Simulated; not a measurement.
The calculation used DFT PBE, scalar-relativistic, plane waves, PAW. Cutoff 420 eV, Γ-centred meshes of about 0.25 Å⁻¹ or finer for metals and 0.3 Å⁻¹ for insulators (2π included), Gaussian smearing. No spin polarisation.

Relaxed structures of YLu2O4, with energies over the first row. Coordination counts O atoms around Lu and Y (those within 1.25 times the shortest such distance or 1.15 times the sum of covalent radii, 1.27 where that leaves under three; a plus sign parts nearer from farther groups).

```tsv
#	form	sites	V (Å³/atom)	coordination	ΔE (meV/atom)
1	P-3m1	Y 1a; Lu 2d; O 2d, 2c	17.2	Y 6+2, Lu 4	0
2	spinel type, Fd-3m	Y 8a; Lu 16d; O 32e	15.2	Y 4, Lu 6	11
3	P4/mmm	Y 1b; Lu 2h; O 4i	18.8	Y 8, Lu 4	51
4	P2/m	Y 1a; Lu 1g, 1f; O 2m, 2n	15.0	Y 6, Lu 6	69
```

A further structure, relaxed alike:

```cif
data_structure
_symmetry_space_group_name_H-M 'R-3m:H'
_symmetry_Int_Tables_number 166
_cell_length_a 3.7441
_cell_length_b 3.7441
_cell_length_c 26.4541
_cell_angle_alpha 90.000
_cell_angle_beta 90.000
_cell_angle_gamma 120.000
_cell_volume 321.15
loop_
_atom_site_label
_atom_site_type_symbol
_atom_site_symmetry_multiplicity
_atom_site_Wyckoff_symbol
_atom_site_fract_x
_atom_site_fract_y
_atom_site_fract_z
_atom_site_occupancy
Y1 Y 3 a 0.00000 0.00000 0.00000 1
Lu1 Lu 6 c 0.00000 0.00000 0.78463 1
O1 O 6 c 0.33333 0.66667 0.78873 1
O2 O 6 c 0.00000 0.00000 0.70327 1
```

Q: Place it among the others.

A: It is the lowest, 31 meV/atom below row 1, with space group R-3m (No. 166) and 15.3 Å³/atom. Counting O atoms around Lu and Y, this cell has Y 6, Lu 4+1 and row 1 has Y 6+2, Lu 4. Y is surrounded by 6 O at 2.37 Å, 2 O at 3.23 Å, 6 Y at 3.74 Å and 6 Lu at 3.80 Å; Lu is surrounded by 4 O at 2.15–2.16 Å, 1 O at 2.47 Å, 3 Lu at 3.36 Å, 6 Lu at 3.74 Å and 3 Y at 3.80 Å; around O on its first site lie 3 Lu at 2.16 Å and 1 Lu at 2.47 Å; O on its second site is surrounded by 1 Lu at 2.15 Å and 3 Y at 2.37 Å.

The k mesh leaves some 4 meV/atom of noise in the energy of each metallic cell. In R-3m, P-3m1, P4/mmm, P2/m an odd number of electrons in the primitive cell allows no gap without spin; a larger cell or a magnetic state could open one. Cells relaxed within their symmetry can be saddle points. Some candidate types were left out of the draw beforehand, so a known form may be missing.

Time and hardware: 5 of the runs behind this (PBE cell relaxation; inputs of 7 to 14 atoms) needed 1.7 to 5.6 min of wall time each (median 2.8 min), on 1 to 4 threads of Arm Neoverse V2. Launch command of the longest: `dft run input.yaml --threads 1 --pin off --max-ram 2560MiB --backend cpu --events-out ev --progress --plain --runs-dir out`. The hosts were shared, and the program was a development build.
